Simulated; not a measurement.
Method: DFT PBE, scalar-relativistic, plane waves, PAW. All cells share a 420 eV cutoff and Γ-centred k meshes spaced at most about 0.3 Å⁻¹ (about 0.25 or finer for metals, 2π included). Cells run with spin keep no moment; the others have no spin polarisation.

Temperature and zero-point effects are left out.

Task: Order these relaxed structures of TiAsS₃ by energy, lowest first, with the energy over the lowest of them.
A.

```
CELL_PARAMETERS angstrom
3.20062 1.84788 6.50691
-3.20062 1.84788 6.50691
0.00000 -3.69576 6.50691
ATOMIC_POSITIONS crystal
Ti 0.65513 0.65513 0.65513
Ti 0.34487 0.34487 0.34487
As 0.93401 0.93401 0.93401
As 0.06599 0.06599 0.06599
S 0.53934 0.93386 0.30483
S 0.93386 0.30483 0.53934
S 0.30483 0.53934 0.93386
S 0.69517 0.46066 0.06614
S 0.06614 0.69517 0.46066
S 0.46066 0.06614 0.69517
```

B.

```
CELL_PARAMETERS angstrom
4.68318 0.00000 0.00000
0.00000 4.68318 0.00000
0.00000 0.00000 4.68318
ATOMIC_POSITIONS crystal
Ti 0.50000 0.50000 0.50000
As 0.00000 0.00000 0.00000
S 0.50000 0.00000 0.50000
S 0.00000 0.50000 0.50000
S 0.50000 0.50000 0.00000
```

Result: A (0 meV/atom), B (591 meV/atom). Forms: A R-3; B cubic perovskite type, Pm-3m. Counting S atoms around As and Ti (those within 1.25 times the shortest such distance or 1.15 times the sum of covalent radii, 1.27 where that leaves under three; the shortest distance is added where it exceeds 1.18 times the sum of covalent radii): A has Ti 6, As 3; B has Ti 6, As 12 from 3.3 Å. A holds As–As pairs (shortest 2.58 Å); in B the shortest As–As distance is 4.68 Å. Both come from invented guesses. The lowest form computed isn't among them: it has space group C2/m (No. 12), 24.5 Å³/atom and lies 49 meV/atom below the best shown.

No dispersion correction is applied, so the spacing and binding between layers, chains or molecules are poorly described (R-3), and this can change margins and order among such cells. Cells relaxed within their symmetry can be saddle points. Some structure types and database cells were kept out of the candidates from the start, so a known form may be missing.
